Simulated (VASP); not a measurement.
Runs of VASP 6.6.1 on TlB. It takes space group F-43m (No. 216, cubic). Conventional cell: a = 5.825 Å, b = 5.825 Å, c = 5.825 Å, α = 90.00°, β = 90.00°, γ = 90.00°. Tl (site symmetry -43m) has 4 B at 2.52 Å as nearest neighbours. B (site symmetry -43m) is surrounded by 4 Tl at 2.52 Å. The cell was built by a generator and needn't be a form met in nature.

```csv
task,level,cell,k mesh,cutoff (eV),smearing,grid for exact exchange (PRECFOCK),exchange at q = 0,mesh quality,gap on the mesh (eV),pressure (GPa),relaxed volume (Å³/atom)
relaxation of cell and atoms,SCAN,relaxed,8 × 8 × 8,600,gaussian 0.05 eV,-,-,not flagged,none,0.0,19.69
single point,r2SCAN,as given,8 × 8 × 8,520,fermi-dirac 0.05 eV,-,-,not flagged,none,-7.8,-
relaxation of cell and atoms,r2SCANh,relaxed,4 × 4 × 4,600,gaussian 0.05 eV,Fast,default,coarse,none,0.0,20.25
relaxation of cell and atoms,r2SCAN,relaxed,8 × 8 × 8,600,gaussian 0.05 eV,-,-,not flagged,none,0.0,20.17
relaxation of the atoms,PBEsol,atoms relaxed,8 × 8 × 8,520,gaussian 0.05 eV,-,-,not flagged,none,-8.8,-
relaxation of cell and atoms,r2SCAN+D3(BJ),relaxed,8 × 8 × 8,600,gaussian 0.05 eV,-,-,not flagged,none,0.0,(a)
single point,PBE,as given,8 × 8 × 8,520,fermi-dirac 0.05 eV,-,-,not flagged,none,(b),-
relaxation of cell and atoms,PBE,relaxed,8 × 8 × 8,600,gaussian 0.05 eV,-,-,not flagged,none,-0.1,20.66
```

Alike in all rows: potentials or basis VASP PAW PBE potentials, release 64 (Tl_d, B); no spin polarisation.

Task: Fill in the values left out.

Result: (a) 19.88; (b) -6.4.

Caveats: some runs use coarse meshes; the PAW data sets were made with another functional, which shifts forces and pressure a little (some runs); the volume moved by over 15 % at a fixed basis, so the end points are rough (some runs); pairwise dispersion overbinds metals, which lowers pressure and volume (some runs).

A k mesh can miss the band edges, and the runs leave out spin-orbit coupling on Tl.

A gap of «none» marks a metal or a gap under the smearing width.

Not every run made on this cell is shown here.

Time and hardware: 8 timed runs behind this (inputs of 2 atoms) needed 25 s to 11 min of wall time each (median 2.9 min), on one MPI rank of Intel Xeon Platinum 8175M (Skylake/Cascade Lake) or Intel Xeon Platinum 8375C (Ice Lake). For example: PBEsol relaxation, 25 s; PBE single point, 36 s; PBE cell relaxation, 2.1 min; r2SCAN+D3(BJ) cell relaxation, 3.8 min; r2SCAN cell relaxation, 4.9 min; r2SCANh cell relaxation, 11 min. Launch command: `mpirun -np 1 vasp_std > vasp.out`. Each time covers all that its run computed. The hosts were shared with other jobs, which can slow a run.
